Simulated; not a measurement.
**KHPt: relaxation**

Launch command:

```bash
dft run input.yaml --threads 2 --pin off --max-ram 3584MiB --backend cpu --events-out ev --progress --plain --runs-dir out
```

The input file (plane waves):

```yaml
crystal:
  lattice:
    - [6.145635, 0.0, 0.0]
    - [0.0, 4.104031, 0.0]
    - [-2.79705, 0.0, 7.537143]
  atoms:
    - { symbol: K, position: [0.764, 0.257, 0.059] }
    - { symbol: K, position: [0.736, 0.757, 0.441] }
    - { symbol: K, position: [0.236, 0.743, 0.941] }
    - { symbol: K, position: [0.264, 0.243, 0.559] }
    - { symbol: H, position: [0.306, 0.139, 0.237] }
    - { symbol: H, position: [0.194, 0.639, 0.263] }
    - { symbol: H, position: [0.694, 0.861, 0.763] }
    - { symbol: H, position: [0.806, 0.361, 0.737] }
    - { symbol: Pt, position: [0.445, 0.264, 0.211] }
    - { symbol: Pt, position: [0.055, 0.764, 0.289] }
    - { symbol: Pt, position: [0.555, 0.736, 0.789] }
    - { symbol: Pt, position: [0.945, 0.236, 0.711] }
  symmetry: { tolerance: 0.0003 }
kpoints:
  mp_grid: { grid: [4, 6, 4], shift: [0, 0, 0] }
magnetization:
  spin_polarized: false
scf:
  occupations: { method: fermi_dirac, width: 0.0181 }
  lower_state_search: "off"
hamiltonian:
  pseudopotentials: { kind: paw }
  xc: r2scan
basis:
  ecutwfc: 500
  fft_grid_basis: typed
relax:
  max_steps: 40
  cell: { p_target: 5.0 }
  f_tol: 0.03
output:
  forces: true
  stress: true
  eigenvalues: true
  bader: true
  populations: true
  elf: true
  write_potential: true
  volumetric_format: npy
  dos:
    e_range: [-12, 8]
    de: 0.05
    projected: { site_lists: { H: [H], K: [K], Pt: [Pt] } }
  write_density: true
checkpoint:
  read: saved_state
```

Origin of the cell: a known structure type with other elements, at an estimated volume, so it need not be a known compound.

The saved state is a converged single point of the same cell.

Steps («new basis» is an SCF on plane waves selected anew at the same cell):

| step | ΔH (meV/atom) | max force component (eV/Å) | P (GPa) | volume (Å³) | SCF iterations | step was |
| --- | --- | --- | --- | --- | --- | --- |
| 1 | 0.0 | 27.304 | 53.80 | 190.10 | 5 | accepted |
| 2 | -1626.0 | 4.337 | 13.08 | 216.82 | 8 | accepted |
| 3 | -1754.3 | 2.718 | 8.79 | 222.11 | 8 | accepted |
| 4 | -1858.0 | 1.051 | 5.12 | 224.90 | 8 | accepted |
| 5 | -1917.0 | 0.636 | 4.89 | 220.21 | 7 | accepted |
| 6 | -1966.4 | 0.618 | 5.51 | 214.38 | 8 | accepted |
| 7 | -2009.5 | 1.192 | 6.38 | 207.45 | 8 | accepted |
| 8 | -2076.9 | 1.451 | 6.53 | 198.84 | 8 | accepted |
| 9 | -2142.7 | 1.729 | 7.34 | 189.92 | 7 | accepted |
| 10 | -2206.3 | 1.517 | 8.46 | 180.31 | 7 | accepted |
| 11 | -2240.9 | 0.695 | 9.12 | 175.05 | 8 | accepted |
| 12 | -2254.5 | 0.416 | 8.23 | 175.82 | 7 | accepted |
| 13 | -2275.6 | 0.044 | 4.39 | 182.05 | 7 | accepted |
| 14 | -2276.2 | 0.088 | 5.19 | 180.41 | 6 | accepted |
| 15 | -2276.4 | 0.026 | 4.97 | 180.88 | 6 | accepted |
| 16 | -2276.4 | 0.003 | 5.00 | 180.81 | 7 | accepted |
| 17 | -2281.6 | 0.003 | 5.39 | 180.81 | 7 | new basis |
| 18 | -2282.3 | 0.012 | 5.04 | 181.81 | 5 | accepted |
| 19 | -2282.4 | 0.005 | 4.99 | 182.00 | 5 | accepted |
| 20 | -2282.4 | 0.005 | 4.99 | 182.00 | 6 | new basis |

The starting structure.

Space group P2_1/c (No. 14); the run's cell has a = 6.146 Å, b = 4.104 Å, c = 8.039 Å, α = 90.00°, β = 110.36°, γ = 90.00°. Shortest distances: H–Pt 1.08 Å, H–H 2.20 Å, K–Pt 2.65 Å, H–K 2.72 Å, Pt–Pt 3.38 Å.

The relaxed structure.

Space group Pmma (No. 51); the run's cell has a = 4.428 Å, b = 4.365 Å, c = 10.405 Å, α = 90.00°, β = 115.18°, γ = 90.00°. Shortest distances: H–Pt 1.74 Å, H–H 2.18 Å, Pt–Pt 2.77 Å, H–K 2.78 Å, K–K 2.97 Å, K–Pt 3.13 Å.

```xyz
12
Lattice="4.3711 0.0000 -0.7100 0.0000 4.3650 0.0000 -2.8602 0.0000 10.0037" Properties=species:S:1:pos:R:3 pbc="T T T"
K     3.3752    1.0912   -0.5484
K     1.7513    3.2737    4.4852
K    -1.8643    3.2737    9.8421
K    -0.2404    1.0913    4.8085
H     0.3784   -0.0002    2.3234
H     0.3771    2.1823    2.3235
H     1.1325    4.3652    6.9703
H     1.1338    2.1827    6.9703
Pt    1.7216    1.0915    2.1051
Pt   -0.9661    3.2739    2.5417
Pt   -0.2107    3.2735    7.1886
Pt    2.4770    1.0910    6.7520
```

| Item | Value |
| --- | --- |
| Enthalpy lowered by | 2282.4 meV/atom |
| Volume change | -4.26 % |
| Final pressure | 4.99 GPa |
| Relaxation steps listed | 20 |

Caveats: no moments, though an odd count or open d shells may carry them; no spin-orbit coupling, though heavy elements are present; the given cell is far from equilibrium, with atoms too close or a volume far off; the k mesh is coarse if the cell is a metal; the relaxation held the start's symmetry, so the end may be a saddle point.

It ran for 11 min on 2 threads of Arm Neoverse V2, on a shared host, peak memory 1.1 GiB, from a saved density.
